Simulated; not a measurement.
Level of theory: DFT PBE, scalar-relativistic, plane waves, PAW. All cells share a 420 eV cutoff and Γ-centred k meshes spaced about 0.3 Å⁻¹ or finer (0.25 for metals, 2π included). Collinear spin where magnetic atoms keep a moment.

All energies are static (0 K, no zero-point motion).

Two forms of Sc7W were relaxed alike.

A. (ferromagnetic moments up to 0.3 μB) Space group P-6m2 (No. 187), hexagonal, a = 3.197 Å, c = 20.700 Å. Around Sc on a site of symmetry 3m lie 3 W at 2.93 Å and 9 Sc at 3.20–3.31 Å; Sc on a second site of symmetry 3m is surrounded by 12 Sc at 3.20–3.31 Å; Sc on a third site of symmetry 3m is surrounded by 12 Sc at 3.20–3.25 Å; Sc on a site of symmetry -6m2 has 12 Sc at 3.20–3.25 Å; W is surrounded by 6 Sc at 2.93 Å and 6 W at 3.20 Å.

B. (no moments) Space group Fm-3m (No. 225), cubic, a = 8.938 Å. Around Sc on a site of symmetry m-3m lie 12 Sc at 3.16 Å; Sc on a site of symmetry mmm is surrounded by 10 Sc at 3.16 Å and 2 W at 3.16 Å; W is surrounded by 12 Sc at 3.16 Å.

Question: Which is lower in energy, and by how much?

Answer: A is lower, by 20 meV/atom. A has space group P-6m2 (No. 187), 22.9 Å³/atom and no gap on its mesh; B has space group Fm-3m (No. 225), 22.3 Å³/atom and no gap. Their magnetic states differ too, which can make part of the margin. Even the lower one lies +0.16 eV/atom against the reference forms of the elements (uncorrected), so neither is stable at this level. Both come from trial cells of a structure search, whose lowest cell (P-3m1, 23.4 Å³/atom) lies 57 meV/atom below the lower of the two.

The k mesh leaves some 4 meV/atom of noise in the energy of each metallic cell. Spin–orbit coupling, which can matter for W, is left out. Another magnetic order may lie lower. Trial moments fell under 0.15 μB along the way in Fm-3m; another start might hold them. Cells relaxed within their symmetry can be saddle points. Some candidate types were left out of the draw beforehand, so a known form may be missing.

Wall time of the runs, where recorded: PBE single point (8 atoms), 15 s; PBE cell relaxation (3 runs, 8 to 16 atoms), 23 s to 13 min each. They ran on one thread of Intel Xeon 6975P-C (Granite Rapids). Launch command: `dft run input.yaml --threads 1 --pin off --max-ram 2560MiB --backend cpu --events-out ev --progress --plain --runs-dir out`. This isn't a like-for-like benchmark. The hosts were shared, and the program was a development build.
